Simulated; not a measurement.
# Mg₅Se₂ (R-3m)

Level of theory: DFT PBE, scalar-relativistic, plane waves, PAW.

Plane waves to 420 eV, a k mesh through Γ of 12×12×12 on the computed 7-atom cell and Gaussian smearing (0.10 eV); no spin polarisation.

The structure is relaxed at this level of theory with its symmetry kept, and needn't be the ground state of this composition.

```cif
data_structure
_symmetry_space_group_name_H-M 'R-3m:H'
_symmetry_Int_Tables_number 166
_cell_length_a 3.7349
_cell_length_b 3.7349
_cell_length_c 41.6737
_cell_angle_alpha 90.000
_cell_angle_beta 90.000
_cell_angle_gamma 120.000
_cell_volume 503.45
loop_
_atom_site_label
_atom_site_type_symbol
_atom_site_symmetry_multiplicity
_atom_site_Wyckoff_symbol
_atom_site_fract_x
_atom_site_fract_y
_atom_site_fract_z
_atom_site_occupancy
Mg1 Mg 6 c 0.66667 0.33333 0.92165 1
Mg2 Mg 3 a 0.00000 0.00000 0.00000 1
Mg3 Mg 6 c 0.33333 0.66667 0.80394 1
Se1 Se 6 c 0.33333 0.66667 0.96074 1
```

(1) Formation energy from the elements' standard states (uncorrected)?

(2) Kohn–Sham band gap?

(3) Density of states at the Fermi level?

(4) Bulk modulus?

(5) Its pressure derivative?

(6) Bader charge by site (e)?

Answers

(1) -0.552 eV/atom.

(2) none (metal).

(3) 2.5 states/eV per cell.

(4) 38 GPa.

(5) 4.2.

(6) Mg (2 in the cell) 0.91, Mg (1 in the cell) 1.63, Mg (2 in the cell) -0.01, Se (2 in the cell) -1.72.

The cell was found from a proposed guess, not taken from experiment.

Wall times with 7 atoms in the input, where recorded: PBE cell relaxation (2 runs), 32 s to 4.2 min each; PBE single point, 3.1 min. They ran on one thread of Intel Xeon 6975P-C (Granite Rapids). Launch command: `dft run input.yaml --threads 1 --pin off --max-ram 2560MiB --backend cpu --events-out ev --progress --plain --runs-dir out`. This isn't a like-for-like benchmark. The hosts were shared with other jobs. The program was a development build.
